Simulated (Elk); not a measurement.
# Turning relativity up and down in Cu (bcc type)

```xyz
1
Lattice="-1.3959 1.3959 1.3959 1.3959 -1.3959 1.3959 1.3959 1.3959 -1.3959" Properties=species:S:1:pos:R:3 pbc="T T T"
Cu    0.0000    0.0000    0.0000
```

This is a prototype cell at a chosen volume, and whether it is the ground state is a separate question.

Level of theory: DFT with LDA, with spin–orbit coupling, in Elk 11.2.3 (with local patches); a Γ-centred 19×19×19 k mesh, Fermi–Dirac smearing of 0.082 eV, R·Kmax = 7.5, lmax = 8, sphere radii Cu 2.17 bohr, no spin polarisation. all-electron APW+lo with Dirac cores.

Elk's basis wasn't converged run by run.

The speed of light is multiplied by the factor in the first column at a fixed cell: 100 is the non-relativistic limit, and factors under 1 make relativity stronger than in nature. Core levels are depths below the Fermi level (valence top where gapped); d and s states are counted within 12 eV under the Fermi level.

```tsv
c/c0	N(EF), interpolated DOS (states/eV/atom)	Cu 3s (eV)	Cu 2p splitting (eV)	centre of filled d (eV)	filled s in the sphere (e)	sphere electrons − Z, Cu
0.75	0.32	115.1	37.10	-2.94	0.43	-1.154
0.8	0.31	114.2	32.42	-2.96	0.42	-1.152
1	0.31	111.9	20.45	-3.02	0.41	-1.146
100	0.30	108.1	0.00	?	0.40	-1.135
```

(1) Give the missing entry: row "100", column "centre of filled d (eV)".

Results:

(1) -3.15.

Time and hardware: 4 timed runs behind this took 93 s to 1.7 min of wall time each, on one thread of Arm Neoverse V1. Launch command: `OMP_NUM_THREADS=1 elk`. The hosts were shared with other jobs, which can slow a run.
